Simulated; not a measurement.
# BRu: the cost of one run

Method: DFT PBE, scalar-relativistic, plane waves, PAW.

## (1) The structure to begin with

It takes space group P4/mmm (No. 123, tetragonal). Conventional cell: a = 2.495 Å, b = 2.495 Å, c = 3.270 Å, α = 90.00°, β = 90.00°, γ = 90.00°. B (site symmetry 4/mmm) is surrounded by 8 Ru at 2.41 Å. Ru (site symmetry 4/mmm) is surrounded by 8 B at 2.41 Å and 4 Ru at 2.49 Å.

Coordinates:

```cif
data_structure
_symmetry_space_group_name_H-M 'P 1'
_symmetry_Int_Tables_number 1
_cell_length_a 2.4946
_cell_length_b 2.4946
_cell_length_c 3.2698
_cell_angle_alpha 90.000
_cell_angle_beta 90.000
_cell_angle_gamma 90.000
_cell_volume 20.35
loop_
_atom_site_label
_atom_site_type_symbol
_atom_site_fract_x
_atom_site_fract_y
_atom_site_fract_z
_atom_site_occupancy
B1 B 0.50000 0.50000 0.50000 1
Ru1 Ru 0.00000 0.00000 0.00000 1
```

(A quick probe on a coarse mesh, which set the mesh and smearing, is not shown.)

## (3) Full relaxation

Contents of input.yaml:

```yaml
crystal:
  lattice:
    - [2.4946413852, 0.0, 0.0]
    - [0.0, 2.4946413852, 0.0]
    - [0.0, 0.0, 3.2697621013]
  atoms:
    - { symbol: B, position: [0.5, 0.5, 0.5] }
    - { symbol: Ru, position: [0.0, 0.0, 0.0] }
basis:
  ecutwfc: 420
kpoints:
  mp_grid: { grid: [22, 22, 18] }
hamiltonian:
  xc: pbe
scf:
  occupations: { method: gaussian, width: 0.1 }
output:
  forces: true
  stress: true
  eigenvalues: true
relax:
  adjacent_minimum: "off"
  f_tol: 0.01
  max_steps: 80
  cell: { stress_tol: 0.05 }
```

Command:

```console
$ dft run input.yaml --threads 1 --pin off --max-ram 2560MiB --backend cpu --events-out ev --progress --plain --runs-dir out
```

Q: Estimate wall time and peak memory on 1 thread of Arm Neoverse V1, shared host.

About 2.5 min, with a peak of 0.5 GiB.
